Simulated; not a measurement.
Energy ranking of BeZn₃Te₄ structures

All numbers below come from an electronic-structure code, DFT PBE, scalar-relativistic, plane waves, PAW. Settings: cutoff 420 eV, Γ-centred meshes spaced at most about 0.3 Å⁻¹, and about 0.25 Å⁻¹ or finer for metals (2π included), Gaussian smearing. No spin polarisation.

Energies over the elements count from the elements' standard structures at the same level, with no fitted energy shifts.

All energies are static (0 K, no zero-point motion). Larger cells and other orderings weren't all tried, so the list isn't exhaustive. For metals, differences of a few meV/atom aren't resolved. Spin–orbit coupling, which can matter for Te, is left out. Kohn–Sham gaps at this level usually fall short of measured ones. The missing spin–orbit coupling can work the other way here. The reference form of Te is held partly by dispersion forces, which this level lacks.

Invented guesses were relaxed alike, and ends that match in structure were merged. ΔE counts from the first row. Coordination counts Te atoms around Be and Zn (those within 1.25 times the shortest such distance or 1.15 times the sum of covalent radii, 1.27 where that leaves under three; a plus sign parts nearer from farther groups; the shortest distance is added where it exceeds 1.18 times the sum of covalent radii; a slash parts the counts of unlike sites). The ends were matched against large subsets of the Crystallography Open Database and the Materials Project, so a missing match doesn't prove that a structure is unreported.

```tsv
#	reached from	type and space group	atoms	Å³/atom	coordination	ΔE (meV/atom)	gap on mesh (eV)	in databases
1	Be and Zn ordered on zinc blende sites	I-42m (No. 121)	8	27.6	Be 4, Zn 4	0	1.61	no match
2	Be and Zn ordered on zinc blende sites	P-43m (No. 215)	8	27.7	Be 4, Zn 4	6	1.62	no match
3	Be and Zn ordered on zinc blende sites	P-4m2 (No. 115)	8	27.7	Be 4, Zn 4	11	1.51	no match
4	Be and Zn ordered on rock salt sites	R-3m (No. 166)	8	22.8	Be 6, Zn 6	351	0.00	no match
5	Be and Zn ordered on rock salt sites	I4/mmm (No. 139)	8	23.0	Be 2+4, Zn 4+2/6	356	0.00	no match
6	Be and Zn ordered on rock salt sites	Pm-3m (No. 221)	8	22.9	Be 6 from 2.8 Å, Zn 6	376	0.00	no match
```

The lowest: Space group I-42m (No. 121), tetragonal, a = 6.050 Å, c = 12.076 Å. Be is surrounded by 4 Te at 2.47 Å; around Zn on a site of symmetry -42m lie 4 Te at 2.68 Å; Zn on a site of symmetry -4 is surrounded by 4 Te at 2.66 Å; Te has 1 Be at 2.47 Å and 3 Zn at 2.66–2.68 Å. Its energy over the elements is −0.433 eV/atom. It lies below the elements, which doesn't yet make it stable against other compounds or structures. An observed structure of this formula, if there is one, may be missing.

```xyz
8
Lattice="-3.0250 3.0250 6.0379 3.0250 -3.0250 6.0379 3.0250 3.0250 -6.0379" Properties=species:S:1:pos:R:3 pbc="T T T"
Be    0.0000    0.0000    6.0379
Zn    0.0000    0.0000    0.0000
Zn    3.0250    0.0000    3.0190
Zn    0.0000    3.0250    3.0190
Te    1.4239    1.4239    7.4765
Te    1.6011    1.6011    1.4386
Te    1.4239   -1.4239    4.5993
Te   -1.4239    1.4239    4.5993
```

The second: Space group P-43m (No. 215), cubic, a = 6.048 Å. Be has 4 Te at 2.49 Å; around Zn lie 4 Te at 2.66 Å; Te has 1 Be at 2.49 Å and 3 Zn at 2.66 Å. Counting Te atoms around Be and Zn, the first and the second both have Be 4, Zn 4. Shaken at random and relaxed again, row 2 came back. Shaken at random and relaxed again, row 3 came back. Cells without such a test can be saddle points. Some types were kept out of the candidates beforehand, so the set may lack a known form.
